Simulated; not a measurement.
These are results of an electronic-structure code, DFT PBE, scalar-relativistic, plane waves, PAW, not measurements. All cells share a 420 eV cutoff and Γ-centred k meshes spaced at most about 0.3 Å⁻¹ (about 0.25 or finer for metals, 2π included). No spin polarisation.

Each guess is relaxed in cell and atoms at zero pressure, on a coarse mesh first where it starts far from rest and then on a converged one. The steps can't lower the symmetry of the start, but it can rise. Energies are static (0 K, no zero-point motion).

Two unrelaxed guesses for GaSb2:

A.

```xyz
3
Lattice="4.1114 0.0000 0.0000 -2.0557 3.5606 0.0000 0.0000 0.0000 4.5565" Properties=species:S:1:pos:R:3 pbc="T T T"
Ga    0.0000    0.0000    0.0000
Sb    0.0000    2.3737    2.2783
Sb    2.0557    1.1868    2.2783
```

B.

```xyz
3
Lattice="3.8300 0.0000 0.0000 -1.9150 3.3169 0.0000 0.0000 0.0000 6.1463" Properties=species:S:1:pos:R:3 pbc="T T T"
Ga    0.0000    0.0000    3.0731
Sb    0.0000    2.2113    1.5496
Sb    1.9150    1.1056    4.5967
```

Problem. Which guess leads to the lower structure, and by how much?

Solution. B ends lower, by 83 meV/atom. A: P6/mmm at 22.2 Å³/atom → P6/mmm at 26.4 Å³/atom; B: P-3m1 at 26.0 Å³/atom → P-3m1 at 26.3 Å³/atom. Counting Sb atoms around Ga (those within 1.25 times the shortest such distance or 1.15 times the sum of covalent radii; the shortest distance is added where it is long for a bond), the end of A has Ga 12 from 3.5 Å and the end of B has Ga 6. End of A. Conventional cell: a = 5.391 Å, c = 3.151 Å. Ga is surrounded by 2 Ga at 3.15 Å and 12 Sb at 3.49 Å; around Sb lie 5 Sb at 3.11–3.15 Å and 6 Ga at 3.49 Å. End of B. Conventional cell: a = 4.213 Å, c = 5.140 Å. Ga has 6 Sb at 2.93 Å; around Sb lie 3 Ga at 2.93 Å and 3 Sb at 3.08 Å.

Ends held by symmetry can be saddle points. Even the lowest of the cells shown lies +0.04 eV/atom against the elements. These runs have no spin–orbit coupling, which can matter for Sb. Some types were kept out of the candidates beforehand, so the set may lack a known form.
